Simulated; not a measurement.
A relaxed cell of NbH2 is given with its symmetry left out. The cell was reached from a generator's guess, though it ends in a space group that the part of the Crystallography Open Database at hand lists for this formula.

Theory: DFT PBE, scalar-relativistic, plane waves, PAW. Cutoff 420 eV, Γ-centred mesh, Gaussian smearing, no spin polarisation.

```cif
data_structure
_symmetry_space_group_name_H-M 'P 1'
_symmetry_Int_Tables_number 1
_cell_length_a 3.2244
_cell_length_b 3.2244
_cell_length_c 3.2244
_cell_angle_alpha 60.000
_cell_angle_beta 60.000
_cell_angle_gamma 60.000
_cell_volume 23.70
loop_
_atom_site_label
_atom_site_type_symbol
_atom_site_fract_x
_atom_site_fract_y
_atom_site_fract_z
_atom_site_occupancy
Nb1 Nb 0.00000 0.00000 0.00000 1
H1 H 0.25000 0.25000 0.25000 1
H2 H 0.75000 0.75000 0.75000 1
```

The zero of energy is the elements' standard structures at the same level (H₂ as a molecule); no fitted shifts are applied.

Task: Find its symmetry and describe it.

Result: Fm-3m (No. 225), the fluorite type. Conventional cell: a = 4.560 Å. Around Nb lie 8 H at 1.97 Å; H has 4 Nb at 1.97 Å and 6 H at 2.28 Å.

Task: How far does it lie from the elements in energy?

Result: −0.24 eV/atom. Whether it is stable depends on the other phases of the system, which aren't compared here.

Task: Is it a metal?

Result: Yes, bands cross the Fermi level on the 14×14×14 mesh.

Task: From what recipe could a structure generator have reached it?

Result: One such recipe: species swapped into a database cell of Al2Pt (Fm-3m, No. 225). Other recipes can lead to the same cell.

The last run used a 14×14×14 mesh for its 3-atom cell and Gaussian smearing of 0.10 eV. With hydrogen, zero-point motion can shift formation energies by some tens of meV/atom. A later test with randomly moved atoms came back to the same energy, though modes that don't fit the test's cell weren't probed.

Wall-clock times with 3 atoms in the input, where recorded: PBE single point, 1.2 s; PBE cell relaxation (2 runs), 3.4 to 6 s each. They ran on one thread of AMD EPYC 7R43 (Zen 3). Launch command: `dft run input.yaml --threads 1 --pin off --max-ram 2560MiB --backend cpu --events-out ev --progress --plain --runs-dir out`. This isn't a like-for-like benchmark. The hosts were shared, and the program was a development build.
